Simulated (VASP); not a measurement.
Runs of VASP 6.6.1 on SnGeH2. The cell holds a slab with vacuum, 4 atoms: a = 4.366 Å, b = 4.366 Å, c = 32.000 Å, α = 90.00°, β = 90.00°, γ = 120.00°. The cell was built by a generator and needn't be a form met in nature.

```csv
task,cell,gap on the mesh (eV),largest force (eV/Å)
single point,"P3m1, 132.04 Å³/atom",0.71,0.03
single point,"biaxial strain -0.040, atoms relaxed",1.25,0.03
single point,"P3m1, 131.94 Å³/atom",0.71,0.02
single point,"biaxial strain +0.040, atoms relaxed",(a),0.03
relaxation of the atoms,"atoms relaxed from: biaxial strain -0.040, atoms relaxed",1.25,0.01
```

Alike in all rows: level PBE+D3(BJ); potentials or basis VASP PAW PBE potentials, release 64 (Ge_d, Sn_d, H); no spin polarisation; k mesh 9 × 9 × 1; cutoff (eV) 520; smearing gaussian 0.02 eV.

Task: Fill in the values left out.

Result: (a) 0.22.

Caveats: spin-orbit coupling is left out, which moves the levels of the heavy elements.

A k mesh can miss the band edges, and the runs leave out spin-orbit coupling on Ge, Sn.

Wall times with 4 atoms in the input: PBE+D3(BJ) single point (4 runs), 2.2 to 2.8 min each; PBE+D3(BJ) relaxation, 6.2 min. They ran on one MPI rank of Intel Xeon 6975P-C (Granite Rapids). The times give a sense of scale, and aren't a controlled comparison. The hosts were shared with other jobs.
